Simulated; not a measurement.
Free-standing sheet of SiPbCl$_{2}$ (a trial structure of the chair type), relaxed with PBE+D3(BJ):

```
CELL_PARAMETERS angstrom
4.56721 0.00000 0.00000
-2.28361 3.95532 0.00000
0.00000 0.00000 34.73333
ATOMIC_POSITIONS crystal
Si 0.33333 0.66667 0.47080
Pb 0.66667 0.33333 0.45044
Cl 0.33333 0.66667 0.53119
Cl 0.66667 0.33333 0.38010
```

These are results of an electronic-structure code, DFT PBE+D3(BJ), scalar-relativistic, plane waves, PAW, not measurements. Cutoff 420 eV; k points 12×12×1 on the computed 4-atom cell (Γ-centred); Gaussian smearing, width 0.10 eV; no spin polarisation. No periodic images along c.

```yaml
Band_gap_on_the_sampled_k_points: none (metal or semimetal)
Work_function: 5.29 eV (top face), 6.94 eV (bottom face)
```

**Question.** What does r2SCAN give at the same atoms (12×12×1 mesh, 500 eV)?

**Answer.** Band gap on the sampled k points none (metal or semimetal); work function 5.44 eV (top face), 7.21 eV (bottom face).

**Question.** What does HSE06+D3(BJ) give at the same atoms (6×6×1 mesh, 420 eV)?

**Answer.** Band gap on the sampled k points none (metal or semimetal); work function 5.73 eV (top face), 7.47 eV (bottom face).

Spin-orbit coupling is left out, which matters for the bands of heavy elements.

Wall-clock times with 4 atoms in the input: r2SCAN single point, 55 s; PBE+D3(BJ) single point, 1.7 min; HSE06+D3(BJ) single point, 27 min. They ran on one thread (processor not recorded). Launch command: `dft run input.yaml --threads 1 --pin off --max-ram 3072MiB --backend cpu --events-out ev --progress --plain --runs-dir out`. This isn't a like-for-like benchmark. The program was a development build.
